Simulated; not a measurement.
Method: DFT PBE, scalar-relativistic, plane waves, PAW. The screen uses 420 eV, coarse Γ-centred meshes (up to 0.6 Å⁻¹ on the start cell), Gaussian smearing of 0.2 eV, tolerances of 0.08 eV/Å and 0.8 GPa and 16 steps at most, with the symmetry of each start kept. Magnetic atoms start with parallel moments. Energies are free energies per atom, good to about 0.1 eV/atom between metallic cells, end volumes are rough, and groups of ends are read at 0.1 Å.

Two trial cells of CrC2, not yet relaxed:

Cell 1.

```
CELL_PARAMETERS angstrom
2.73022 0.00000 0.00000
-1.36511 2.36444 0.00000
0.00000 0.00000 9.87078
ATOMIC_POSITIONS crystal
Cr 0.66667 0.33333 0.38200
Cr 0.33333 0.66667 0.61800
C 0.00000 0.00000 0.17600
C 0.33333 0.66667 0.17600
C 0.00000 0.00000 0.82400
C 0.66667 0.33333 0.82400
```

Cell 2.

```
CELL_PARAMETERS angstrom
-1.81917 1.81917 2.28102
1.81917 -1.81917 2.28102
1.81917 1.81917 -2.28102
ATOMIC_POSITIONS crystal
Cr 0.00000 0.00000 0.00000
C 0.75000 0.25000 0.50000
C 0.25000 0.75000 0.50000
```

Question: Does the order of the two change on relaxation?

Answer: As given, cell 1 is lower by 0.94 eV/atom. Relaxed, cell 1 is lower by 0.64 eV/atom, so the order holds. Cell 1 goes from P-3m1 at 10.6 Å³/atom to P-3m1 at 9.1 Å³/atom and gains 0.36 eV/atom. Cell 2 goes from I4/mmm at 10.1 Å³/atom to I4/mmm at 8.0 Å³/atom and gains 0.66 eV/atom. The closest pair in cell 1 goes from C–C at 1.58 Å to C–C at 1.46 Å. The closest pair in cell 2 goes from Cr–C at 2.15 Å to C–C at 1.45 Å. At the end: counting C atoms around Cr (those within 1.25 times the shortest such distance or 1.15 times the sum of covalent radii), cell 1 has Cr 6 and cell 2 has Cr 8. Cell 1 holds C–C nets (shortest 1.46 Å); cell 2 holds C–C chains (shortest 1.45 Å).

Weakly bound directions are ill-defined at this level, which has no dispersion term (P-3m1), and this can change margins and order among such cells. Other magnetic orders may lie lower.

Timing: of two of the runs behind this (PBE cell relaxation; inputs of 3 to 6 atoms), the shorter needed 38 s of wall time and the longer 45 s, on one thread of Intel Xeon Platinum 8488C (Sapphire Rapids). Launch command: `dft run input.yaml --threads 1 --pin off --max-ram 2560MiB --backend cpu --events-out ev --progress --plain --runs-dir out`. The hosts were shared, and the program was a development build.
